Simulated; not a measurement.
## LaNi₂Si₂ (ThCr2Si2-type structure)

Level of theory: DFT, PBE, scalar-relativistic, collinear spin; plane waves to 420 eV with PAW datasets, Γ-centred 10×10×10 mesh, 0.05 eV Gaussian smearing. The datasets are the program's generated set soft_2.

```cif
data_structure
_symmetry_space_group_name_H-M 'I4/mmm'
_symmetry_Int_Tables_number 139
_cell_length_a 4.1191
_cell_length_b 4.1191
_cell_length_c 9.6904
_cell_angle_alpha 90.000
_cell_angle_beta 90.000
_cell_angle_gamma 90.000
_cell_volume 164.41
loop_
_atom_site_label
_atom_site_type_symbol
_atom_site_symmetry_multiplicity
_atom_site_Wyckoff_symbol
_atom_site_fract_x
_atom_site_fract_y
_atom_site_fract_z
_atom_site_occupancy
La1 La 2 a 0.00000 0.00000 0.00000 1
Ni1 Ni 4 d 0.00000 0.50000 0.25000 1
Si1 Si 4 e 0.00000 0.00000 0.36710 1
```

The start was a prototype's sites filled with these elements; the Crystallography Open Database holds the compound in this structure.

The cell is relaxed to zero pressure at this level.

The run used a cell of 5 atoms; the mesh refers to it.

```yaml
Volume: 16.44 Å³/atom
Bader_charges: La 1.45; Ni -0.46; Si -0.26 e
f_electrons_orthogonalised_atomic_orbitals: La 0.20
Formation_energy_from_the_elements_0_K_uncorrected: -0.78 eV/atom
```

Problem. Fill in the bulk modulus (Birch–Murnaghan) (PBE).

Solution. 118 GPa.

Problem. Fill in the band gap (PBE).

Solution. zero (metallic).

Problem. Fill in the site spin moments (PBE).

Solution. none.

With 55 valence electrons in the calculation's cell and no magnetic order, the bands, two electrons each, can't all be full or empty: band theory demands a metal. (Only strong correlation, outside this picture, could make a Mott insulator of it.)

**The experiment.** The Crystallography Open Database holds a cell as deposited of tetragonal LaNi2Si2 (space group I4/mmm), temperature not stated (1966): a, c = 4.103, 9.698 Å, 16.33 Å³/atom.

**Against experiment.** PBE gives 4.119, 9.690 Å and 16.44 Å³/atom, +0.7 % in volume (+0.2 % in length) from the database's cell. PBE usually overestimates volumes by a few per cent.

These numbers lack spin–orbit coupling.

Time and hardware: 8 of the runs behind this (inputs of 5 atoms) needed 49 to 61 s of wall time each (median 55 s), on 4 threads of Arm Neoverse V1. Launch command: `dft run input.yaml --threads 4 --pin off --max-ram 8192MiB --backend cpu --events-out ev --progress --plain --runs-dir out`. The hosts were shared, so the times are rough. The program was a development build.
